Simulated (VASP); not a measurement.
Ti2Ga3, 5 atoms in the cell. It takes space group P6mm (No. 183, hexagonal). Conventional cell: a = 4.402 Å, b = 4.402 Å, c = 5.934 Å, α = 90.00°, β = 90.00°, γ = 120.00°. Around Ti (site symmetry 6mm) lie 6 Ga at 2.21 Å and 1 Ti at 2.31 Å. Ti (site symmetry 6mm) is surrounded by 1 Ti at 2.31 Å. Around Ga (site symmetry 2mm) lie 4 Ga at 2.20 Å and 2 Ti at 2.21 Å. The cell was built by a generator and needn't be a form met in nature.

```yaml
Program: VASP 6.6.1
Task: relaxation of cell and atoms
Functional: PBE
Potentials_or_basis: VASP PAW PBE potentials, release 64 (Ti_sv, Ga_d)
Cutoff: 520 eV
k_mesh: 5 × 5 × 3
Occupations: gaussian, width 0.15 eV
Spin: no spin polarisation
Further_INCAR_settings: PREC = Normal; ALGO = Fast; EDIFF = 0.0001; IBRION = 2; EDIFFG = -0.08; NSW = 24; ISIF = 3
```

Potentials or basis: VASP PAW PBE potentials, release 64 (Ti_sv, Ga_d).

Run with:

```bash
$ cat potpaw_PBE.64/Ti_sv/POTCAR potpaw_PBE.64/Ga_d/POTCAR > POTCAR
$ mpirun -np 2 vasp_std > vasp.out
```

Hardware: 2 MPI ranks on Intel(R) Xeon(R) Platinum 8488C (Sapphire Rapids) (shared host).

**Question.** Estimate the wall time of this run.

**Answer.** It took 9.7 min on 2 MPI ranks on Intel(R) Xeon(R) Platinum 8488C (Sapphire Rapids), on a shared host, peak memory 0.19 GiB a rank. Counts: scf iterations 786, k points 10, ion steps 22.
